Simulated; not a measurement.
Theory: DFT PBE, scalar-relativistic, plane waves, PAW. All cells share a 420 eV cutoff and Γ-centred k meshes spaced about 0.3 Å⁻¹ or finer (0.25 for metals, 2π included). No spin polarisation in the final relaxations.

Temperature and zero-point effects are left out. All come from trial cells, and lower structures may exist.

**Question.** Which of these relaxed structures of SiB5 is the lowest in energy?
1.

```cif
data_structure
_symmetry_space_group_name_H-M 'C2/m'
_symmetry_Int_Tables_number 12
_cell_length_a 8.6394
_cell_length_b 5.9742
_cell_length_c 5.1600
_cell_angle_alpha 90.000
_cell_angle_beta 125.695
_cell_angle_gamma 90.000
_cell_volume 216.29
loop_
_atom_site_label
_atom_site_type_symbol
_atom_site_symmetry_multiplicity
_atom_site_Wyckoff_symbol
_atom_site_fract_x
_atom_site_fract_y
_atom_site_fract_z
_atom_site_occupancy
Si1 Si 4 i 0.21358 0.50000 0.89684 1
B1 B 4 i 0.50097 0.50000 0.66460 1
B2 B 8 j 0.67571 0.66134 0.34272 1
B3 B 8 j 0.06447 0.23672 0.92361 1
```

2.

```cif
data_structure
_symmetry_space_group_name_H-M 'P-6m2'
_symmetry_Int_Tables_number 187
_cell_length_a 2.8310
_cell_length_b 2.8310
_cell_length_c 7.3627
_cell_angle_alpha 90.000
_cell_angle_beta 90.000
_cell_angle_gamma 120.000
_cell_volume 51.10
loop_
_atom_site_label
_atom_site_type_symbol
_atom_site_symmetry_multiplicity
_atom_site_Wyckoff_symbol
_atom_site_fract_x
_atom_site_fract_y
_atom_site_fract_z
_atom_site_occupancy
Si1 Si 1 f 0.66667 0.33333 0.50000 1
B1 B 2 h 0.33333 0.66667 0.12396 1
B2 B 2 i 0.66667 0.33333 0.77678 1
B3 B 1 e 0.66667 0.33333 0.00000 1
```

3.

```cif
data_structure
_symmetry_space_group_name_H-M 'C2/m'
_symmetry_Int_Tables_number 12
_cell_length_a 10.0990
_cell_length_b 4.8480
_cell_length_c 5.6019
_cell_angle_alpha 90.000
_cell_angle_beta 122.430
_cell_angle_gamma 90.000
_cell_volume 231.49
loop_
_atom_site_label
_atom_site_type_symbol
_atom_site_symmetry_multiplicity
_atom_site_Wyckoff_symbol
_atom_site_fract_x
_atom_site_fract_y
_atom_site_fract_z
_atom_site_occupancy
Si1 Si 4 i 0.50129 0.50000 0.29668 1
B1 B 8 j 0.70092 0.32370 0.06675 1
B2 B 4 i 0.76658 0.00000 0.63844 1
B3 B 8 j 0.65056 0.18126 0.30503 1
```

**Answer.** 1. It has space group C2/m (No. 12); the next, 2, with space group P-6m2 (No. 187), lies 154 meV/atom higher. Counting B atoms around Si (those within 1.25 times the shortest such distance or 1.15 times the sum of covalent radii, 1.27 where that leaves under three), the lowest has Si 7 and the next has Si 2. The lowest holds B–B bonds in all directions (shortest 1.69 Å); the next holds B–B nets (shortest 1.64 Å). Even the lowest lies +0.12 eV/atom against the elements.

A magnetic state wasn't ruled out in cells without spin, among them P-6m2. Cells relaxed within their symmetry can be saddle points. Some types were kept out of the candidates beforehand, so the set may lack a known form.

Time and hardware: 6 of the runs behind this (PBE cell relaxation; inputs of 6 to 12 atoms) took 29 s to 4.5 min of wall time each (median 1.8 min), on one thread of AMD EPYC 7R43 (Zen 3). Launch command: `dft run input.yaml --threads 1 --pin off --max-ram 2560MiB --backend cpu --events-out ev --progress --plain --runs-dir out`. The hosts were shared, and the program was a development build.
